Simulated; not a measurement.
The calculation used DFT PBE, scalar-relativistic, plane waves, PAW. All cells share a 420 eV cutoff and Γ-centred k meshes spaced at most about 0.3 Å⁻¹ (about 0.25 or finer for metals, 2π included). No spin polarisation.

These are static total energies at zero pressure.

Task: Which of these relaxed structures of ScInSbP3 is the lowest in energy?
A.

```xyz
6
Lattice="5.3159 0.0000 0.0000 -2.6579 4.6037 0.0000 0.0000 0.0000 5.8317" Properties=species:S:1:pos:R:3 pbc="T T T"
Sc    2.6579    1.5346    0.0000
In    0.0000    3.0691    2.9159
Sb    0.0000    0.0000    2.9159
P    -1.4759    3.9212    0.0000
P     0.0000    1.3649    0.0000
P     1.4759    3.9212    0.0000
```

B.

```xyz
6
Lattice="5.6110 0.0000 0.0000 -2.8055 4.8593 0.0000 0.0000 0.0000 4.9219" Properties=species:S:1:pos:R:3 pbc="T T T"
Sc    2.8055    1.6198    0.0000
In    0.0000    3.2395    0.0000
Sb    0.0000    0.0000    0.0000
P     3.9134    2.2594    2.4610
P     1.6977    2.2594    2.4610
P     2.8055    0.3405    2.4610
```

C.

```xyz
6
Lattice="4.9772 0.0000 0.0000 -2.4886 4.3104 0.0000 0.0000 0.0000 6.7240" Properties=species:S:1:pos:R:3 pbc="T T T"
Sc    0.0000    0.0000    3.3620
In    2.4886    1.4368    3.3620
Sb    0.0000    0.0000    0.0000
P     0.0000    2.8736    1.1442
P     0.0000    2.8736    5.5799
P     0.0000    2.8736    3.3620
```

Result: B. The next of these, A, lies 237 meV/atom higher. Forms: B P-6m2; A P-6m2; C P-6m2. Counting P or Sb atoms around In and Sc (for each partner element, those within 1.25 times its shortest distance or 1.15 times the sum of covalent radii, where it is the nearest in units of that sum or under 1.3): B has Sc 9, In 9; A has Sc 6, In 3; C has Sc 5, In 3. B holds P–P units of three or more atoms (shortest 2.22 Å); A holds P–P units of three or more atoms (shortest 2.36 Å); C holds P–P chains (shortest 2.22 Å). All come from invented guesses.

These runs have no spin–orbit coupling, which can matter for Sb. Cells relaxed within their symmetry can be saddle points. Some types were kept out of the candidates beforehand, so the set may lack a known form.
